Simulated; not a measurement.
**SnPbSe₂ and its competing phases**

Level of theory: DFT PBE, scalar-relativistic, plane waves, PAW. Settings: cutoff 420 eV, Γ-centred meshes spaced at most about 0.3 Å⁻¹, and about 0.25 Å⁻¹ or finer for metals (2π included), Gaussian smearing. No spin polarisation.

Formation energies are uncorrected and refer to the elements' standard structures at the same level. The references include grey tin.

All energies are static (0 K, no zero-point motion). No dispersion correction is applied, so the spacing and binding between layers, chains or molecules are poorly described (SnSe Pnma). These runs have no spin–orbit coupling, which can matter for Pb. The reference form of Se is held partly by dispersion forces, which this level lacks.

The competitors are the elements and 3 reference phases of this chemical system (from databases or known types: PbSe, SnSe, SnSe2), relaxed at the same level; other known phases may be missing.

The candidate was reached from: perovskite family, infinite layers.

Space group P4/mmm (No. 123). a = 5.520 Å, b = 5.520 Å, c = 3.785 Å, α = 90.00°, β = 90.00°, γ = 90.00°
```csv
atom,site,symmetry,x,y,z
Sn,1a,4/mmm,0.0000,0.0000,0.0000
Pb,1d,4/mmm,0.5000,0.5000,0.5000
Se,2f,mmm.,0.5000,0.0000,0.0000
```

The lowest competing mixture at this composition:

```json
{"phase": "PbSe", "space group": "Fm-3m (No. 225)", "source": "Materials Project", "share of atoms": "0.5000", "ΔE_f (eV/atom)": "-0.565"}
{"phase": "SnSe", "space group": "Pnma (No. 62)", "source": "Materials Project", "share of atoms": "0.5000", "ΔE_f (eV/atom)": "-0.438"}
```

Task: What are the hull's energy here, the candidate's formation energy and its margin?

Result: The hull lies at -0.501 eV/atom, the weighted sum of the last column. The candidate has -0.237 eV/atom, which is 0.26 eV/atom above it (0.27 eV/atom from unrounded values). The candidate matches no cell in the subsets of the Crystallography Open Database and the Materials Project at hand. The margin is far too high for a likely synthesis.
